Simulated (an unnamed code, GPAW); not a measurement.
TiTeO: PBE in single-zeta orbitals, run from Python

These are simulated results from GPAW 26.7.0, not measurements. The cell was built from a prototype and was relaxed with r2SCAN in plane waves (unnamed code). It may be hypothetical. It is a single sheet, repeated along a and b, with vacuum along c. All runs are without spin polarisation.

In-plane lattice: a = 3.260 Å, b = 3.260 Å, γ = 120.0°; thickness between the outer nuclei 2.85 Å. Ti is surrounded by 3 O at 2.02 Å and 3 Te at 2.82 Å; O is surrounded by 3 Ti at 2.02 Å and 1 Te at 2.85 Å; Te is surrounded by 3 Ti at 2.82 Å and 1 O at 2.85 Å and 6 Te at 3.26 Å.

The basis is minimal: single zeta, one radial function for each shell that the log's basis lists. It describes the filled bands fairly and the empty ones poorly.

run.py reads:

```python
import json
from ase import Atoms
from gpaw import GPAW, PW, FermiDirac

atoms = Atoms(['Ti', 'O', 'Te'],
              cell=[[3.259853, 0.0, -0.0], [-1.629927, 2.823116, 0.0], [-0.0, 0.0, 30.458678]],
              scaled_positions=[[0.333333, 0.666667, 0.310321], [0.666667, 0.333333, 0.334805], [0.666667, 0.333333, 0.241321]],
              pbc=True)
calc = GPAW(mode='lcao', basis='sz(dzp)', h=0.2, xc='PBE', kpts={'size': (6, 6, 1), 'gamma': True},
            occupations=FermiDirac(0.02), maxiter=100, legacy_gpaw=True, txt='gpaw.txt')
atoms.calc = calc
res = {'energy': atoms.get_potential_energy(force_consistent=True)}
res['electrons'] = calc.get_number_of_electrons()
res['k'] = calc.get_ibz_k_points().tolist()
res['levels'] = [calc.get_eigenvalues(kpt=i).tolist() for i in range(len(res['k']))]
points = [[0.0, 0.0, 0.0], [0.5, 0.0, 0.0], [0.333333, 0.333333, 0.0], [0.0, 0.333333, 0.0]]
bands = calc.fixed_density(kpts=points, symmetry='off', txt='bands.txt')
res['points'] = [bands.get_eigenvalues(kpt=i).tolist() for i in range(len(points))]
json.dump(res, open('results.json', 'w'))
print('free energy (eV):', round(res['energy'], 5))
```

Command: `python run.py`.

The log gpaw.txt, trimmed of paths, versions and times, then the last line on the terminal. An iter line gives the energy in eV and the logarithms of the changes of orbitals (plane waves alone) and density (c: converged):

```
___ ___ ___ _ _ _
 |   |   |_  | | | |

 | | | | | . | | | |

 |__ |  _|___|_____|  26.7.0
 |___|_|

Input parameters:
  basis: sz(dzp)
  h: 0.2
  kpts: {gamma: True,
         size: (6, 6, 1)}
  maxiter: 100
  mode: lcao
  occupations: {fixmagmom: False,
                name: fermi-dirac,
                width: 0.02}
  xc: PBE

System changes: positions, numbers, cell, pbc, initial_charges, initial_magmoms

Initialize ...

species:
  Ti:
    name:    Titanium
    Z:       22.0
    valence: 12
    core:    10
    charge:  0.0  # [|e|]
    compensation charges:
      type: gauss
      rc: 0.38  # [Å]
      lmax: 2
    cutoffs:
      filter: 2.23  # [Å]
      core: 1.02  # [Å]
    projectors
    | kind |    occ | energy [eV] | rcut [Å] |

    |------|--------|-------------|----------|

    |   3s |  2.000 |     -62.623 |    1.270 |

    |   4s |  2.000 |      -4.466 |    1.270 |

    |   3p |  6.000 |     -38.862 |    1.058 |

    |   4p |  0.000 |      -1.466 |    1.058 |

    |   3d |  2.000 |      -4.258 |    1.058 |

    |    d |        |      22.953 |    1.058 |

    LCAO basis set for Ti:
      Name: sz(dzp)
      Number of radial functions: 5
      Number of spherical harmonics: 13
        l=0, rc=3.4375 Bohr: 3s-sz confined orbital
        l=0, rc=9.9062 Bohr: 4s-sz confined orbital
        l=1, rc=3.8906 Bohr: 3p-sz confined orbital
        l=1, rc=13.1094 Bohr: 4p-sz confined orbital
        l=2, rc=6.6250 Bohr: 3d-sz confined orbital
      Number of RI-basis functions 0

  O:
    name:    Oxygen
    Z:       8.0
    valence: 6
    core:    2
    charge:  0.0  # [|e|]
    compensation charges:
      type: gauss
      rc: 0.21  # [Å]
      lmax: 2
    cutoffs:
      filter: 1.17  # [Å]
      core: 0.83  # [Å]
    projectors
    | kind |    occ | energy [eV] | rcut [Å] |

    |------|--------|-------------|----------|

    |   2s |  2.000 |     -23.961 |    0.688 |

    |   2p |  4.000 |      -9.029 |    0.598 |

    |    s |        |       3.251 |    0.688 |

    |    p |        |      18.182 |    0.598 |

    |    d |        |       0.000 |    0.619 |

    LCAO basis set for O:
      Name: sz(dzp)
      Number of radial functions: 2
      Number of spherical harmonics: 4
        l=0, rc=4.3438 Bohr: 2s-sz confined orbital
        l=1, rc=5.3906 Bohr: 2p-sz confined orbital
      Number of RI-basis functions 0

  Te:
    name:    Tellurium
    Z:       52.0
    valence: 6
    core:    46
    charge:  0.0  # [|e|]
    compensation charges:
      type: gauss
      rc: 0.36  # [Å]
      lmax: 2
    cutoffs:
      filter: 2.09  # [Å]
      core: 3.17  # [Å]
    projectors
    | kind |    occ | energy [eV] | rcut [Å] |

    |------|--------|-------------|----------|

    |   5s |  2.000 |     -15.089 |    1.180 |

    |   5p |  4.000 |      -5.955 |    1.196 |

    |    s |        |      12.123 |    1.180 |

    |    p |        |      21.256 |    1.196 |

    |    d |        |       0.000 |    1.238 |

    LCAO basis set for Te:
      Name: sz(dzp)
      Number of radial functions: 2
      Number of spherical harmonics: 4
        l=0, rc=6.2500 Bohr: 5s-sz confined orbital
        l=1, rc=8.0156 Bohr: 5p-sz confined orbital
      Number of RI-basis functions 0

Reference energy: -210055.550017  # eV

Spin-paired calculation

Convergence criteria:
 Maximum [total energy] change in last 3 cyles: 0.0005 eV / valence electron
 Maximum integral of absolute [dens]ity change: 0.0001 electrons / valence electron
 Maximum integral of absolute [eigenst]ate change: 4e-08 eV^2 / valence electron
 Maximum number of scf [iter]ations: 100
 (Square brackets indicate name in SCF output, whereas a 'c' in
 the SCF output indicates the quantity has converged.)

Symmetries present (total): 1

  ( 1  0  0)
  ( 0  1  0)
  ( 0  0  1)

36 k-points: 6 x 6 x 1 Monkhorst-Pack grid + [1/12,1/12,0.000000]
20 k-points in the irreducible part of the Brillouin zone
       k-points in crystal coordinates                weights
   0:     0.00000000    0.00000000    0.00000000          1/36
   1:     0.00000000    0.16666667    0.00000000          2/36
   2:     0.00000000    0.33333333    0.00000000          2/36
   3:     0.00000000    0.50000000    0.00000000          1/36
   4:     0.16666667   -0.33333333    0.00000000          2/36
   5:     0.16666667   -0.16666667    0.00000000          2/36
   6:     0.16666667    0.00000000    0.00000000          2/36
   7:     0.16666667    0.16666667    0.00000000          2/36
   8:     0.16666667    0.33333333    0.00000000          2/36
   9:     0.16666667    0.50000000    0.00000000          2/36
          ...
  19:     0.50000000    0.50000000    0.00000000          1/36

Wave functions: LCAO
  Diagonalizer: Serial LAPACK
  Atomic Correction: dense with blas
  Data-type: complex

Occupation numbers: Fermi-Dirac:
  width: 0.0200  # eV

Eigensolver
   LCAO using direct dense diagonalizer

Densities:
  Coarse grid: 16*16*152 grid
  Fine grid: 32*32*304 grid
  Total Charge: 0.000000

Density mixing:
  Method: separate
  Backend: msr1
  Linear mixing parameter: 0.05
  old densities: 10
  Width of damping distribution: 1.1
  Damping of long wavelength oscillations: 20

Hamiltonian:
  XC and Coulomb potentials evaluated on a 32*32*304 grid
  Using the PBE Exchange-Correlation functional
  Interpolation: tri-quintic (5. degree polynomial)
  Poisson solver: FastPoissonSolver using
    Stencil: 8*3+1=25 point O(h^6) finite-difference Laplacian
    FFT axes: [np.int64(0), np.int64(1), np.int64(2)]
    FST axes: []

XC parameters: PBE with 2 nearest neighbor stencil

Total number of cores used: 1

Number of atoms: 3
Number of atomic orbitals: 21
Number of bands in calculation: 19
Number of valence electrons: 24
Bands to converge: occupied
Positions:
   0 Ti    -0.000002    1.882078    9.451967    ( 0.0000,  0.0000,  0.0000)
   1 O      1.629928    0.941038   10.197718    ( 0.0000,  0.0000,  0.0000)
   2 Te     1.629928    0.941038    7.350319    ( 0.0000,  0.0000,  0.0000)

Unit cell:
           periodic     x           y           z      points  spacing
  1. axis:    yes    3.259853    0.000000   -0.000000    16     0.1764
  2. axis:    yes   -1.629927    2.823116    0.000000    16     0.1764
  3. axis:    yes   -0.000000    0.000000   30.458678   152     0.2004

  Lengths:   3.259853   3.259854  30.458678
  Angles:   90.000000  90.000000 120.000003

Effective grid spacing dv^(1/3) = 0.1931

iter:   1   -19.280486        c
iter:   2   -18.418737        c -1.10
iter:   3   -18.071177        c -1.17
iter:   4   -17.378561        c -1.18
iter:   5   -17.434768        c -1.56
iter:   6   -17.340075        c -1.66
iter:   7   -17.333301        c -2.24
iter:   8   -17.332930c       c -2.72
iter:   9   -17.332798c       c -3.17
iter:  10   -17.332797c       c -3.90
iter:  11   -17.332795c       c -3.98
iter:  12   -17.332795c       c -4.63c

Converged after 12 iterations.

Energy contributions relative to reference atoms: (reference = -210055.550017)

Kinetic:        +56.459977
Potential:      -52.696157
External:        +0.000000
XC:             -21.639862
Entropy (-ST):   -0.000146
Local:           +0.543320
SIC:             +0.000000
--------------------------
Free energy:    -17.332868
Extrapolated:   -17.332795

Showing only first 2 kpts
 Kpt  Band  Eigenvalues  Occupancy
  0    10     -2.09226    0.00060
  0    11     -2.09115    0.00056
  0    12     -0.49668    0.00000
  0    13      0.76680    0.00000

  1    10     -3.10847    2.00000
  1    11     -2.38630    1.99724
  1    12     -1.04726    0.00000
  1    13     -0.24827    0.00000

Fermi level: -2.25464

No gap
No difference between direct/indirect transitions

free energy (eV): -17.33287
```

The gap in the log is over the mesh alone; results.json adds the listed points. PBE in single-zeta orbitals gives no gap (an overlap of 0.59 eV at the points read). On the same cell, plane-wave PBE (unnamed code, 12×12×1 k points and the special points) gives no gap (an overlap of 0.55 eV at the points read) and r2SCAN no gap (an overlap of 0.42 eV at the points read); on shared hosts these took about 17 and 44 core-seconds on the 3-atom cell. Spin-orbit coupling, left out in all these runs, can cut or reorder the gap by tenths of an eV, up to about 1 eV with Pb or Bi.

No spin-orbit coupling is included; it can move band edges with weight on the heavy atoms by tenths of an eV.
